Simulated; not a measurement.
The calculation used DFT PBE, scalar-relativistic, plane waves, PAW. All cells share a 420 eV cutoff and Γ-centred k meshes spaced at most about 0.3 Å⁻¹ (about 0.25 or finer for metals, 2π included). No spin polarisation in the final relaxations.

All energies are static (0 K, no zero-point motion).

Two relaxed structures of LaF4:

1. Space group I4/mmm (No. 139), tetragonal, a = 4.677 Å, c = 6.650 Å. La has 2 F at 2.20 Å and 8 F at 2.87 Å; F on a site of symmetry -4m2 has 4 F at 2.40 Å and 4 La at 2.87 Å; F on a site of symmetry 4mm has 1 La at 2.20 Å, 1 F at 2.25 Å and 4 F at 2.40 Å.

2. Space group P6/mmm (No. 191), hexagonal, a = 4.044 Å, c = 6.519 Å. La has 12 F at 2.62 Å; F has 4 F at 2.33–2.38 Å and 3 La at 2.62 Å.

Question: Which would you expect to be lower, and how large is the difference?

Answer: Cell 2 is lower, by 149 meV/atom. Cell 1 has space group I4/mmm (No. 139), 14.5 Å³/atom and no gap on its mesh; cell 2 has space group P6/mmm (No. 191), 18.5 Å³/atom and no gap. Counting F atoms around La (those within 1.25 times the shortest such distance or 1.15 times the sum of covalent radii; a plus sign parts nearer from farther groups), cell 1 has La 2+8 and cell 2 has La 12. Both come from invented guesses. A third cell relaxed alike, in Im-3m, lies 244 meV/atom below the lower of the two.

Weakly bound directions are ill-defined at this level, which has no dispersion term (P6/mmm), and this can change margins and order among such cells. In I4/mmm, P6/mmm an odd number of electrons in the primitive cell allows no gap without spin; a larger cell or a magnetic state could open one. A magnetic state wasn't ruled out in cells without spin, among them I4/mmm, P6/mmm. Cells relaxed within their symmetry can be saddle points.

Time and hardware: 3 of the runs behind this (PBE cell relaxation; inputs of 5 atoms) took 14 to 76 s of wall time each, on one thread of Arm Neoverse V2. Launch command: `dft run input.yaml --threads 1 --pin off --max-ram 2560MiB --backend cpu --events-out ev --progress --plain --runs-dir out`. The hosts were shared with other jobs. The program was a development build.
